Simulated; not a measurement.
## 5 guesses for SnF₅ and where they end

Level of theory: DFT PBE, scalar-relativistic, plane waves, PAW. Settings: cutoff 420 eV, Γ-centred meshes spaced at most about 0.3 Å⁻¹, and about 0.25 Å⁻¹ or finer for metals (2π included), Gaussian smearing. No spin polarisation in the final relaxations.

Each guess was relaxed in cell and atoms at zero pressure, within the symmetry of its start. These are static total energies at zero pressure. Coordination counts F atoms around Sn (those within 1.25 times the shortest such distance or 1.15 times the sum of covalent radii; a plus sign parts nearer from farther groups; the shortest distance is added where it is long for a bond).

| guess | made from | start group | V start (Å³/atom) | end group | V end (Å³/atom) | coordination at the end | gap on mesh (eV) | E over the lowest end (meV/atom) |
| --- | --- | --- | --- | --- | --- | --- | --- | --- |
| 1 | random cell | P6/mmm | 15.5 | P6/mmm | 10.5 | Sn 2+12 | 0 | 588 |
| 2 | CaMg5 type | P-62m | 19.1 | ? | ? | ? | ? | ? |
| 3 | random cell | P-4m2 | 15.6 | P4/mmm | 21.4 | Sn 2+4 | 0 | 0 |
| 4 | MgCu5 type | R32 | 13.6 | R-3m | 10.1 | Sn 6+6 | 0 | 467 |
| 5 | EuAu5 type | P6/mmm | 13.5 | P6/mmm | 13.2 | Sn 6 from 2.4 Å | 0 | 812 |

Guess 2 as it starts:

Space group P-62m (No. 189). a = 5.309 Å, b = 5.309 Å, c = 4.697 Å, α = 90.00°, β = 90.00°, γ = 120.00°
```csv
atom,site,symmetry,x,y,z
Sn,1b,-62m,0.0000,0.0000,0.5000
F,3f,m2m,0.0000,0.6075,0.0000
F,2d,-6..,0.6667,0.3333,0.5000
```

Task: Fill in the missing row: what does this guess relax into, and where does it rank?

Result: It ends in space group P-62m (No. 189), with a = 4.741 Å, c = 3.369 Å, 10.9 Å³/atom and no gap. It lies 0.37 eV/atom over the lowest end, above guess 3 and below guess 4. Counting F atoms around Sn, this end has Sn 6 and the lowest (guess 3) has Sn 2+4.

```
CELL_PARAMETERS angstrom
4.74108 0.00000 0.00000
-2.37054 4.10590 0.00000
0.00000 0.00000 3.36946
ATOMIC_POSITIONS crystal
Sn 0.00000 0.00000 0.50000
F 0.00000 0.71591 0.00000
F 0.71591 0.00000 0.00000
F 0.28409 0.28409 0.00000
F 0.66667 0.33333 0.50000
F 0.33333 0.66667 0.50000
```

Energies over the elements count from the elements' standard structures at the same level (F₂ as a molecule), with no fitted energy shifts. The references include grey tin.

Task: Is the lowest end bound against the elements?

Result: Yes: its formation energy is −1.67 eV/atom. Whether it is stable depends on the other phases of the system, which aren't compared here.

No dispersion correction is applied, so the spacing and binding between layers, chains or molecules are poorly described (P4/mmm, P-62m, P6/mmm at 10.5 Å³/atom, P6/mmm at 13.2 Å³/atom), and this can change margins and order among such cells. In P4/mmm, P-62m, R-3m, P6/mmm at 10.5 Å³/atom, P6/mmm at 13.2 Å³/atom an odd number of electrons in the primitive cell allows no gap without spin; a larger cell or a magnetic state could open one. A magnetic state wasn't ruled out in cells without spin, among them P4/mmm, P-62m, R-3m, P6/mmm at 10.5 Å³/atom, P6/mmm at 13.2 Å³/atom. Cells relaxed within their symmetry can be saddle points. A lower structure may well exist outside this small set. Some types were kept out of the candidates beforehand, so the set may lack a known form.

Time and hardware: 5 of the runs behind this (PBE cell relaxation; inputs of 6 atoms) took 38 s to 3.1 min of wall time each (median 1.9 min), on one thread of Intel Xeon 6975P-C (Granite Rapids). Launch command: `dft run input.yaml --threads 1 --pin off --max-ram 2560MiB --backend cpu --events-out ev --progress --plain --runs-dir out`. The hosts were shared, so the times are rough. The program was a development build.
